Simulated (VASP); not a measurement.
# GaP: vacancy energy by DFT and by machine-learned force fields

GaP, defect, 62 atoms in the cell. RPBE, vacancy by machine-learned force field beside DFT; PAW potentials Ga, P (PBE set).

Atoms in the training cell: 64; Temperature the field is meant for (K): 700; Atoms removed: Ga, P.

## Input

INCAR.step1:
```
  PREC = Normal
  ENCUT = 340
  EDIFF = 1E-7
  ISMEAR = 0
  SIGMA = 0.05
  ALGO = Normal
  LREAL = Auto
  LASPH = T
  NELM = 80
  NELMIN = 4
  LWAVE = F
  LCHARG = F
  GGA = RP
  NCORE = 4
  IBRION = 2
  ISIF = 3
  NSW = 40
  EDIFFG = -0.005
```

INCAR.step2, as INCAR.step1 but for:
```
- EDIFF = 1E-7
- IBRION = 2
- ISIF = 3
- NSW = 40
- EDIFFG = -0.005
+ EDIFF = 1E-6
+ ISYM = 0
```

INCAR.step3, as INCAR.step2 but for:
```
+ IBRION = 2
+ ISIF = 2
+ NSW = 60
+ EDIFFG = -0.02
```

INCAR.step4:
```
  ML_LMLFF = T
  ML_MODE = run
  LWAVE = F
  LCHARG = F
  IBRION = -1
  NSW = 0
  ISYM = 0
```

INCAR.step5:
```
  ML_LMLFF = T
  ML_MODE = run
  LWAVE = F
  LCHARG = F
  IBRION = 2
  ISIF = 2
  NSW = 400
  EDIFFG = -0.01
  ISYM = 0
  ML_IERR = 1
```

INCAR.step6:
```
  PREC = Normal
  ENCUT = 340
  EDIFF = 1E-6
  ISMEAR = 0
  SIGMA = 0.05
  ALGO = Normal
  LREAL = Auto
  LASPH = T
  NELM = 80
  NELMIN = 4
  LWAVE = F
  LCHARG = F
  GGA = RP
  NCORE = 4
  IBRION = 0
  NSW = 2000
  POTIM = 2
  TEBEG = 350
  TEEND = 910
  ISYM = 0
  MDALGO = 3
  LANGEVIN_GAMMA = 10 10
  ISIF = 2
  RANDOM_SEED = 901280 0 0
  ML_LMLFF = T
  ML_MODE = train
  NWRITE = 0
  ML_MCONF = 900
  ML_MB = 1600
  ML_ICRITERIA = 0
  ML_CTIFOR = 0.02
```

INCAR.step7:
```
  ML_LMLFF = T
  ML_MODE = refit
  LWAVE = F
  LCHARG = F
```

KPOINTS:
```
k-points
0
Gamma
  1 1 1
```

POSCAR.step1:
```
GaP
1.0
   10.9010000000      0.0000000000      0.0000000000
    0.0000000000     10.9010000000      0.0000000000
    0.0000000000      0.0000000000     10.9010000000
Ga P
31 31
Direct
    0.7500000000      0.2500000000      0.0000000000
    0.7500000000      0.0000000000      0.2500000000
    0.0000000000      0.0000000000      0.0000000000
    0.2500000000      0.2500000000      0.0000000000
    0.5000000000      0.5000000000      0.0000000000
    0.7500000000      0.7500000000      0.0000000000
    0.2500000000      0.0000000000      0.2500000000
    0.5000000000      0.2500000000      0.2500000000
    0.7500000000      0.5000000000      0.2500000000
    0.5000000000      0.0000000000      0.5000000000
    0.7500000000      0.2500000000      0.5000000000
    0.7500000000      0.0000000000      0.7500000000
    0.0000000000      0.5000000000      0.0000000000
    0.2500000000      0.7500000000      0.0000000000
    0.0000000000      0.2500000000      0.2500000000
    0.2500000000      0.5000000000      0.2500000000
    0.5000000000      0.7500000000      0.2500000000
    0.0000000000      0.0000000000      0.5000000000
    0.2500000000      0.2500000000      0.5000000000
    0.5000000000      0.5000000000      0.5000000000
    0.7500000000      0.7500000000      0.5000000000
    0.2500000000      0.0000000000      0.7500000000
    0.5000000000      0.2500000000      0.7500000000
    0.7500000000      0.5000000000      0.7500000000
    0.0000000000      0.7500000000      0.2500000000
    0.0000000000      0.5000000000      0.5000000000
    0.2500000000      0.7500000000      0.5000000000
    0.0000000000      0.2500000000      0.7500000000
    0.2500000000      0.5000000000      0.7500000000
    0.5000000000      0.7500000000      0.7500000000
    0.0000000000      0.7500000000      0.7500000000
    0.1250000000      0.6250000000      0.3750000000
    0.1250000000      0.3750000000      0.6250000000
    0.3750000000      0.3750000000      0.3750000000
    0.6250000000      0.6250000000      0.3750000000
    0.8750000000      0.8750000000      0.3750000000
    0.1250000000      0.1250000000      0.3750000000
    0.6250000000      0.3750000000      0.6250000000
    0.8750000000      0.6250000000      0.6250000000
    0.1250000000      0.8750000000      0.6250000000
    0.8750000000      0.3750000000      0.8750000000
    0.1250000000      0.6250000000      0.8750000000
    0.1250000000      0.3750000000      0.1250000000
    0.3750000000      0.8750000000      0.3750000000
    0.6250000000      0.1250000000      0.3750000000
    0.3750000000      0.6250000000      0.6250000000
    0.6250000000      0.8750000000      0.6250000000
    0.8750000000      0.1250000000      0.6250000000
    0.3750000000      0.3750000000      0.8750000000
    0.6250000000      0.6250000000      0.8750000000
    0.8750000000      0.8750000000      0.8750000000
    0.1250000000      0.1250000000      0.8750000000
    0.6250000000      0.3750000000      0.1250000000
    0.8750000000      0.6250000000      0.1250000000
    0.1250000000      0.8750000000      0.1250000000
    0.3750000000      0.1250000000      0.6250000000
    0.3750000000      0.8750000000      0.8750000000
    0.6250000000      0.1250000000      0.8750000000
    0.3750000000      0.6250000000      0.1250000000
    0.6250000000      0.8750000000      0.1250000000
    0.8750000000      0.1250000000      0.1250000000
    0.3750000000      0.1250000000      0.1250000000
```

POSCAR.step2:
```
GaP
1.0
   10.9010000000      0.0000000000      0.0000000000
    0.0000000000     10.9010000000      0.0000000000
    0.0000000000      0.0000000000     10.9010000000
Ga P
32 32
Direct
    0.5000000000      0.0000000000      0.0000000000
    0.7500000000      0.2500000000      0.0000000000
    0.7500000000      0.0000000000      0.2500000000
    0.0000000000      0.0000000000      0.0000000000
    0.2500000000      0.2500000000      0.0000000000
    0.5000000000      0.5000000000      0.0000000000
    0.7500000000      0.7500000000      0.0000000000
    0.2500000000      0.0000000000      0.2500000000
    0.5000000000      0.2500000000      0.2500000000
    0.7500000000      0.5000000000      0.2500000000
    0.5000000000      0.0000000000      0.5000000000
    0.7500000000      0.2500000000      0.5000000000
    0.7500000000      0.0000000000      0.7500000000
    0.0000000000      0.5000000000      0.0000000000
    0.2500000000      0.7500000000      0.0000000000
    0.0000000000      0.2500000000      0.2500000000
    0.2500000000      0.5000000000      0.2500000000
    0.5000000000      0.7500000000      0.2500000000
    0.0000000000      0.0000000000      0.5000000000
    0.2500000000      0.2500000000      0.5000000000
    0.5000000000      0.5000000000      0.5000000000
    0.7500000000      0.7500000000      0.5000000000
    0.2500000000      0.0000000000      0.7500000000
    0.5000000000      0.2500000000      0.7500000000
    0.7500000000      0.5000000000      0.7500000000
    0.0000000000      0.7500000000      0.2500000000
    0.0000000000      0.5000000000      0.5000000000
    0.2500000000      0.7500000000      0.5000000000
    0.0000000000      0.2500000000      0.7500000000
    0.2500000000      0.5000000000      0.7500000000
    0.5000000000      0.7500000000      0.7500000000
    0.0000000000      0.7500000000      0.7500000000
    0.8750000000      0.3750000000      0.3750000000
    0.1250000000      0.6250000000      0.3750000000
    0.1250000000      0.3750000000      0.6250000000
    0.3750000000      0.3750000000      0.3750000000
    0.6250000000      0.6250000000      0.3750000000
    0.8750000000      0.8750000000      0.3750000000
    0.1250000000      0.1250000000      0.3750000000
    0.6250000000      0.3750000000      0.6250000000
    0.8750000000      0.6250000000      0.6250000000
    0.1250000000      0.8750000000      0.6250000000
    0.8750000000      0.3750000000      0.8750000000
    0.1250000000      0.6250000000      0.8750000000
    0.1250000000      0.3750000000      0.1250000000
    0.3750000000      0.8750000000      0.3750000000
    0.6250000000      0.1250000000      0.3750000000
    0.3750000000      0.6250000000      0.6250000000
    0.6250000000      0.8750000000      0.6250000000
    0.8750000000      0.1250000000      0.6250000000
    0.3750000000      0.3750000000      0.8750000000
    0.6250000000      0.6250000000      0.8750000000
    0.8750000000      0.8750000000      0.8750000000
    0.1250000000      0.1250000000      0.8750000000
    0.6250000000      0.3750000000      0.1250000000
    0.8750000000      0.6250000000      0.1250000000
    0.1250000000      0.8750000000      0.1250000000
    0.3750000000      0.1250000000      0.6250000000
    0.3750000000      0.8750000000      0.8750000000
    0.6250000000      0.1250000000      0.8750000000
    0.3750000000      0.6250000000      0.1250000000
    0.6250000000      0.8750000000      0.1250000000
    0.8750000000      0.1250000000      0.1250000000
    0.3750000000      0.1250000000      0.1250000000
```

POSCAR.step6:
```
GaP
1.0
   10.901000000000      0.000000000000      0.000000000000
    0.000000000000     10.901000000000      0.000000000000
    0.000000000000      0.000000000000     10.901000000000
Ga P
31 31
Direct
    0.744251623025      0.244251608985      0.995846197085
    0.744251947256      0.995852854495      0.244249885705
    0.000955656586      0.001570125115      0.001569722788
    0.254453778292      0.244158550937      0.005452273040
    0.501562752941      0.500959380045      0.001562321022
    0.744163777563      0.754444549194      0.005439785235
    0.254452845101      0.005457236384      0.244158684455
    0.495852111217      0.244250759517      0.244252227474
    0.755948729638      0.492793990673      0.255948881927
    0.501561585097      0.001573282421      0.500958217205
    0.755951220853      0.255951805607      0.492786199700
    0.744158667529      0.005458532166      0.754452636730
    0.999860632608      0.499859864614      0.000020194032
    0.255569663103      0.755572809196      0.996938169035
    0.992796168319      0.255944017564      0.255946035267
    0.250641901407      0.500394243091      0.249443693133
    0.505443304373      0.754447603725      0.244162510924
    0.999861422000      0.000027149362      0.499860532721
    0.250646685069      0.249444921095      0.500397689631
    0.500024056912      0.499860370331      0.499859944990
    0.749440133533      0.750647698322      0.500393356652
    0.255571787894      0.996945024015      0.755572117081
    0.505456509053      0.244157424441      0.754456321686
    0.749444225623      0.500394537651      0.750640483635
    0.000394702635      0.750646835051      0.249439269059
    0.991120251689      0.491121369784      0.491119943553
    0.249576692590      0.749580997233      0.500127115772
    0.000399207861      0.249443663704      0.750646204173
    0.249580969355      0.500124678496      0.749580179006
    0.496941687785      0.755571066172      0.755567907046
    0.000127251495      0.749580887570      0.749575919162
    0.121752547106      0.621755090291      0.374884893797
    0.121755119452      0.374885809035      0.621756121877
    0.375175850410      0.373783442850      0.373787625654
    0.627764729839      0.622797610052      0.374348632878
    0.873784986796      0.875173431397      0.373785838688
    0.122797125767      0.127767130129      0.374350085914
    0.627767446072      0.374341949537      0.622794974489
    0.874884492993      0.621755402845      0.621753246479
    0.125927159165      0.875438894498      0.625927498609
    0.873787364121      0.373784969969      0.875179540222
    0.125923569461      0.625923331331      0.875438796263
    0.122798228443      0.374343253338      0.127768077900
    0.375481706068      0.875486305112      0.373865628612
    0.627807486255      0.127805696089      0.372847768221
    0.375436267603      0.625923845394      0.625924525646
    0.625365158650      0.875484490759      0.626283223967
    0.874347252875      0.127769882038      0.622793833569
    0.375483317232      0.373860442494      0.875485189774
    0.625367578478      0.626283485770      0.875476166727
    0.873865790059      0.875485283024      0.875483551054
    0.126288730814      0.125367191356      0.875483671860
    0.627804856794      0.372849414904      0.127807774233
    0.874347944116      0.622798225420      0.127766775724
    0.126283916517      0.875482190087      0.125369469201
    0.375479271692      0.125369861839      0.626290773304
    0.386561335580      0.886554846062      0.886566374127
    0.612672053943      0.112666996738      0.886834415390
    0.375475220365      0.626282800003      0.125369103109
    0.612667994002      0.886822493232      0.112671289305
    0.872847286200      0.127806618088      0.127809489033
    0.386836264731      0.112661779369      0.112671025450
```

POSCAR.step10:
```
GaP
1.0
   21.8020000000      0.0000000000      0.0000000000
    0.0000000000     21.8020000000      0.0000000000
    0.0000000000      0.0000000000     21.8020000000
Ga P
256 256
Direct
    0.2500000000      0.0000000000      0.0000000000
    0.2500000000      0.0000000000      0.5000000000
    0.2500000000      0.5000000000      0.0000000000
    0.2500000000      0.5000000000      0.5000000000
    0.7500000000      0.0000000000      0.0000000000
    0.7500000000      0.0000000000      0.5000000000
    0.7500000000      0.5000000000      0.0000000000
    0.7500000000      0.5000000000      0.5000000000
    0.3750000000      0.1250000000      0.0000000000
    0.3750000000      0.1250000000      0.5000000000
    0.3750000000      0.6250000000      0.0000000000
    0.3750000000      0.6250000000      0.5000000000
    0.8750000000      0.1250000000      0.0000000000
    0.8750000000      0.1250000000      0.5000000000
    0.8750000000      0.6250000000      0.0000000000
    0.8750000000      0.6250000000      0.5000000000
    0.3750000000      0.0000000000      0.1250000000
    0.3750000000      0.0000000000      0.6250000000
    0.3750000000      0.5000000000      0.1250000000
    0.3750000000      0.5000000000      0.6250000000
    0.8750000000      0.0000000000      0.1250000000
    0.8750000000      0.0000000000      0.6250000000
    0.8750000000      0.5000000000      0.1250000000
    0.8750000000      0.5000000000      0.6250000000
    0.0000000000      0.0000000000      0.0000000000
    0.0000000000      0.0000000000      0.5000000000
    0.0000000000      0.5000000000      0.0000000000
    0.0000000000      0.5000000000      0.5000000000
    0.5000000000      0.0000000000      0.0000000000
    0.5000000000      0.0000000000      0.5000000000
    0.5000000000      0.5000000000      0.0000000000
    0.5000000000      0.5000000000      0.5000000000
    0.1250000000      0.1250000000      0.0000000000
    0.1250000000      0.1250000000      0.5000000000
    0.1250000000      0.6250000000      0.0000000000
    0.1250000000      0.6250000000      0.5000000000
    0.6250000000      0.1250000000      0.0000000000
    0.6250000000      0.1250000000      0.5000000000
    0.6250000000      0.6250000000      0.0000000000
    0.6250000000      0.6250000000      0.5000000000
    0.2500000000      0.2500000000      0.0000000000
    0.2500000000      0.2500000000      0.5000000000
    0.2500000000      0.7500000000      0.0000000000
    0.2500000000      0.7500000000      0.5000000000
    0.7500000000      0.2500000000      0.0000000000
    0.7500000000      0.2500000000      0.5000000000
    0.7500000000      0.7500000000      0.0000000000
    0.7500000000      0.7500000000      0.5000000000
    0.3750000000      0.3750000000      0.0000000000
    0.3750000000      0.3750000000      0.5000000000
    0.3750000000      0.8750000000      0.0000000000
    0.3750000000      0.8750000000      0.5000000000
    0.8750000000      0.3750000000      0.0000000000
    0.8750000000      0.3750000000      0.5000000000
    0.8750000000      0.8750000000      0.0000000000
    0.8750000000      0.8750000000      0.5000000000
    0.1250000000      0.0000000000      0.1250000000
    0.1250000000      0.0000000000      0.6250000000
    0.1250000000      0.5000000000      0.1250000000
    0.1250000000      0.5000000000      0.6250000000
    0.6250000000      0.0000000000      0.1250000000
    0.6250000000      0.0000000000      0.6250000000
    0.6250000000      0.5000000000      0.1250000000
    0.6250000000      0.5000000000      0.6250000000
    0.2500000000      0.1250000000      0.1250000000
    0.2500000000      0.1250000000      0.6250000000
    0.2500000000      0.6250000000      0.1250000000
    0.2500000000      0.6250000000      0.6250000000
    0.7500000000      0.1250000000      0.1250000000
[... 391 lines left out ...]
    0.6875000000      0.0625000000      0.3125000000
    0.6875000000      0.0625000000      0.8125000000
    0.6875000000      0.5625000000      0.3125000000
    0.6875000000      0.5625000000      0.8125000000
    0.1875000000      0.4375000000      0.4375000000
    0.1875000000      0.4375000000      0.9375000000
    0.1875000000      0.9375000000      0.4375000000
    0.1875000000      0.9375000000      0.9375000000
    0.6875000000      0.4375000000      0.4375000000
    0.6875000000      0.4375000000      0.9375000000
    0.6875000000      0.9375000000      0.4375000000
    0.6875000000      0.9375000000      0.9375000000
    0.3125000000      0.0625000000      0.4375000000
    0.3125000000      0.0625000000      0.9375000000
    0.3125000000      0.5625000000      0.4375000000
    0.3125000000      0.5625000000      0.9375000000
    0.8125000000      0.0625000000      0.4375000000
    0.8125000000      0.0625000000      0.9375000000
    0.8125000000      0.5625000000      0.4375000000
    0.8125000000      0.5625000000      0.9375000000
    0.1875000000      0.3125000000      0.0625000000
    0.1875000000      0.3125000000      0.5625000000
    0.1875000000      0.8125000000      0.0625000000
    0.1875000000      0.8125000000      0.5625000000
    0.6875000000      0.3125000000      0.0625000000
    0.6875000000      0.3125000000      0.5625000000
    0.6875000000      0.8125000000      0.0625000000
    0.6875000000      0.8125000000      0.5625000000
    0.3125000000      0.4375000000      0.0625000000
    0.3125000000      0.4375000000      0.5625000000
    0.3125000000      0.9375000000      0.0625000000
    0.3125000000      0.9375000000      0.5625000000
    0.8125000000      0.4375000000      0.0625000000
    0.8125000000      0.4375000000      0.5625000000
    0.8125000000      0.9375000000      0.0625000000
    0.8125000000      0.9375000000      0.5625000000
    0.4375000000      0.0625000000      0.0625000000
    0.4375000000      0.0625000000      0.5625000000
    0.4375000000      0.5625000000      0.0625000000
    0.4375000000      0.5625000000      0.5625000000
    0.9375000000      0.0625000000      0.0625000000
    0.9375000000      0.0625000000      0.5625000000
    0.9375000000      0.5625000000      0.0625000000
    0.9375000000      0.5625000000      0.5625000000
    0.1875000000      0.0625000000      0.0625000000
    0.1875000000      0.0625000000      0.5625000000
    0.1875000000      0.5625000000      0.0625000000
    0.1875000000      0.5625000000      0.5625000000
    0.6875000000      0.0625000000      0.0625000000
    0.6875000000      0.0625000000      0.5625000000
    0.6875000000      0.5625000000      0.0625000000
    0.6875000000      0.5625000000      0.5625000000
```

1 further input file isn't shown.

Commands (each step's output is kept before the next begins):
```
cat potpaw_PBE.64/Ga/POTCAR potpaw_PBE.64/P/POTCAR > POTCAR
cp INCAR.step1 INCAR
cp POSCAR.step1 POSCAR
mpirun -np 8 vasp_gam > vasp.out
cp INCAR.step2 INCAR
cp POSCAR.step2 POSCAR
mpirun -np 8 vasp_gam > vasp.out
cp INCAR.step3 INCAR
cp POSCAR.step1 POSCAR
mpirun -np 8 vasp_gam > vasp.out
cp ../ML_FF.fit ML_FF
cp INCAR.step4 INCAR
cp POSCAR.step2 POSCAR
mpirun -np 8 vasp_gam > vasp.out
cp INCAR.step5 INCAR
cp POSCAR.step1 POSCAR
mpirun -np 8 vasp_gam > vasp.out
cp ../ML_AB.train ML_AB
rm ML_FF
cp INCAR.step6 INCAR
cp POSCAR.step6 POSCAR
mpirun -np 8 vasp_gam > vasp.out
cp ML_ABN ML_AB
cp INCAR.step7 INCAR
cp POSCAR.step1 POSCAR
mpirun -np 8 vasp_gam > vasp.out
cp ML_FFN ML_FF
cp INCAR.step4 INCAR
cp POSCAR.step2 POSCAR
mpirun -np 8 vasp_gam > vasp.out
cp INCAR.step5 INCAR
cp POSCAR.step1 POSCAR
mpirun -np 8 vasp_gam > vasp.out
cp INCAR.step4 INCAR
cp POSCAR.step10 POSCAR
mpirun -np 8 vasp_gam > vasp.out
cp INCAR.step5 INCAR
cp POSCAR.step11 POSCAR
mpirun -np 8 vasp_gam > vasp.out
```

## Result

- Vacancy energy, DFT (eV): 4.20
- Field trained on the bulk alone (eV): 4.40
- Field trained on with the vacancy (eV): 4.16

Energy to make the vacancy (eV):

| Method | Energy | Sites in the cell | Largest spilling factor |
|---|---|---|---|
| DFT | 4.199 | 64 |  |
| Field trained on the bulk alone | 4.403 | 64 | 0.016 |
| Field trained on with the vacancy | 4.160 | 64 | 0.000 |
| The same field, larger cell | 4.122 | 512 | 0.000 |

Step 1 relaxes a cell; steps 2 and 3 are DFT without and with the vacancy, 4 and 5 the same on the bulk's field, 6 and 7 train on with the vacancy and refit, 8 and 9 use that field, and 10 and 11 a larger cell.

Training on with the vacancy ran 2001 MD steps, 231 of them with a DFT calculation.

More than one atom is removed, so that the rest keeps its composition.

Limits: The energies are those of the given lattice; the cell that step 1 relaxes isn't used.

VASP 6.6.1 took 3434 s on 8 cores (Intel Xeon 6975P-C (Granite Rapids)), a shared host.
